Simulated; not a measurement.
**PtS: from a first guess to the relaxed zincblende type**

First guess:

```yaml
crystal:
  lattice:
    - [0.00000, 2.70572, 2.70572]
    - [2.70572, 0.00000, 2.70572]
    - [2.70572, 2.70572, 0.00000]
  atoms:
    - { symbol: Pt, position: [0.00000, 0.00000, 0.00000] }
    - { symbol: S, position: [0.25000, 0.25000, 0.25000] }
```

All numbers below come from DFT, PBE, PAW with the program's default frozen-core files, scalar-relativistic.

Cell and atoms relax within the symmetry of the start on a 12×12×12 k mesh with 0.03 eV Fermi–Dirac smearing.

The start is built from a prototype, known or not as a phase of this compound; the cutoff is 420 eV.

No spin–orbit coupling, which matters for the heavy atoms here.

**Question.** What is the pressure of the first guess?

**Answer.** 0.24 GPa.

**Question.** What does it relax to?

**Answer.** a = 5.415 Å, b = 5.415 Å, c = 5.415 Å, α = 90.00°, β = 90.00°, γ = 90.00° (conventional cell), 19.85 Å³ per atom:
```xyz
2
Lattice="0.0000 2.7074 2.7074 2.7074 0.0000 2.7074 2.7074 2.7074 0.0000" Properties=species:S:1:pos:R:3 pbc="T T T"
Pt    0.0000    0.0000    0.0000
S     1.3537    1.3537    1.3537
```

**Question.** How much energy does the relaxation release?

**Answer.** 0 meV/atom.

Run time: the run behind this (2 atoms in its input) took 14 s on one thread (processor not recorded). The program was a development build.
